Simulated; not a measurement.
Crystal: AlP.

```
CELL_PARAMETERS angstrom
0.00000 2.82125 2.82125
2.82125 0.00000 2.82125
2.82125 2.82125 0.00000
ATOMIC_POSITIONS crystal
Al 0.50000 0.50000 0.50000
P 0.00000 0.00000 0.00000
```

The cell was built by a generator and needn't be a form met in nature.

| Item | Value |
| --- | --- |
| Program | unnamed code |
| Task | relaxation of cell and atoms |
| Functional | PBE |
| Potentials or basis | built-in PAW |
| Cutoff | 420 eV (not typed: the program's choice for these potentials) |
| k mesh | 8 × 8 × 8 |
| Occupations | fermi-dirac, width 0.05 eV |
| Spin | no spin polarisation |

At the start: volume 22.46 Å³/atom.

**Question.** How do energy, volume and symmetry change on relaxing?

**Answer.** It ends after 6 steps and the volume is 16.31 Å³/atom (-27.4 %); space group Fm-3m (No. 225, to 0.05 Å).

Step by step:
```csv
step,energy change (eV),largest force (eV/Å),volume (Å³)
1,0.0000,0.0000,44.91
2,-0.5699,0.0000,38.66
3,-0.8354,0.0000,33.01
4,-0.8369,0.0000,32.51
5,-0.8370,0.0000,32.61
6,-0.8363,0.0000,32.61
```

Final structure:
```xyz
2
Lattice="0.0000 2.5358 2.5358 2.5358 0.0000 2.5358 2.5358 2.5358 0.0000" Properties=species:S:1:pos:R:3 pbc="T T T"
Al    2.5358    2.5358    2.5358
P     0.0000    0.0000    0.0000
```

Caveat: the volume moved by over 15 %; the plane-wave basis is chosen anew once the cell has moved, so the energies of steps on either side of that aren't comparable.

Cost: the PBE cell relaxation behind this (2 atoms in its input) took 1.1 s of wall time on 2 threads of AMD EPYC 9R45 (Zen 5), with a peak memory of 0.36 GiB. Command: `dft run input.yaml --threads 2 --pin off --max-ram 5632MiB --backend cpu --events-out ev --progress --plain --runs-dir out`. The host was shared, and the program was a development build.
